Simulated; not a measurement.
Method: DFT PBE, scalar-relativistic, plane waves, PAW. Cutoff 420 eV, Γ-centred meshes of about 0.25 Å⁻¹ or finer for metals and 0.3 Å⁻¹ for insulators (2π included), Gaussian smearing. No spin polarisation.

These are static total energies at zero pressure.

Two forms of ZrInTe₃ were relaxed alike.

A.

```cif
data_structure
_symmetry_space_group_name_H-M 'P4/mbm'
_symmetry_Int_Tables_number 127
_cell_length_a 7.6131
_cell_length_b 7.6131
_cell_length_c 5.7473
_cell_angle_alpha 90.000
_cell_angle_beta 90.000
_cell_angle_gamma 90.000
_cell_volume 333.11
loop_
_atom_site_label
_atom_site_type_symbol
_atom_site_symmetry_multiplicity
_atom_site_Wyckoff_symbol
_atom_site_fract_x
_atom_site_fract_y
_atom_site_fract_z
_atom_site_occupancy
Zr1 Zr 2 a 0.50000 0.50000 0.00000 1
In1 In 2 c 0.50000 0.00000 0.50000 1
Te1 Te 2 b 0.50000 0.50000 0.50000 1
Te2 Te 4 g 0.84125 0.65875 0.00000 1
```

B.

```cif
data_structure
_symmetry_space_group_name_H-M 'P6_3/mmc'
_symmetry_Int_Tables_number 194
_cell_length_a 7.5890
_cell_length_b 7.5890
_cell_length_c 6.8254
_cell_angle_alpha 90.000
_cell_angle_beta 90.000
_cell_angle_gamma 120.000
_cell_volume 340.43
loop_
_atom_site_label
_atom_site_type_symbol
_atom_site_symmetry_multiplicity
_atom_site_Wyckoff_symbol
_atom_site_fract_x
_atom_site_fract_y
_atom_site_fract_z
_atom_site_occupancy
Zr1 Zr 2 a 0.00000 0.00000 0.50000 1
In1 In 2 d 0.33333 0.66667 0.75000 1
Te1 Te 6 h 0.17818 0.35636 0.25000 1
```

**Question.** Which is lower in energy, and by how much?

**Answer.** B is lower, by 13 meV/atom. A has space group P4/mbm (No. 127), 33.3 Å³/atom and no gap on its mesh; B has the hexagonal perovskite (2H) type, space group P6_3/mmc (No. 194), 34.0 Å³/atom and no gap. Counting Te atoms around In and Zr (those within 1.25 times the shortest such distance or 1.15 times the sum of covalent radii, 1.27 where that leaves under three; a plus sign parts nearer from farther groups; the shortest distance is added where it exceeds 1.18 times the sum of covalent radii), A has Zr 6, In 4+4 from 3.3 Å and B has Zr 6, In 12 from 3.8 Å. In A, Zr has 6 Te at 2.87 Å; In has 4 Te at 3.34 Å and 4 Te at 3.81 Å; around Te on a site of symmetry 4/m lie 2 Zr at 2.87 Å and 4 In at 3.81 Å; 1 more site not described. In B, Zr is surrounded by 6 Te at 2.90 Å and 2 Zr at 3.41 Å; In has 12 Te at 3.80–3.98 Å; Te is surrounded by 2 Zr at 2.90 Å, 2 Te at 3.53 Å and 4 In at 3.80–3.98 Å. Both come from trial cells of a structure search, whose lowest cell (R3m, 34.3 Å³/atom) lies 117 meV/atom below the lower of the two.

For metals, differences of a few meV/atom aren't resolved. Spin–orbit coupling, which can matter for Te, is left out. Trial moments fell under 0.15 μB along the way in P4/mbm and P6_3/mmc; another start might hold them. Cells relaxed within their symmetry can be saddle points. Some candidate types were left out of the draw beforehand, so a known form may be missing.

Wall-clock times, where recorded: PBE single point (2 runs, 10 atoms), 25 to 26 s each; PBE cell relaxation (3 runs, 5 to 10 atoms), 85 s to 5.6 min each. They ran on one thread of AMD EPYC 9R45 (Zen 5). Launch command: `dft run input.yaml --threads 1 --pin off --max-ram 2560MiB --backend cpu --events-out ev --progress --plain --runs-dir out`. The times give a sense of scale, and aren't a controlled comparison. The hosts were shared with other jobs. The program was a development build.
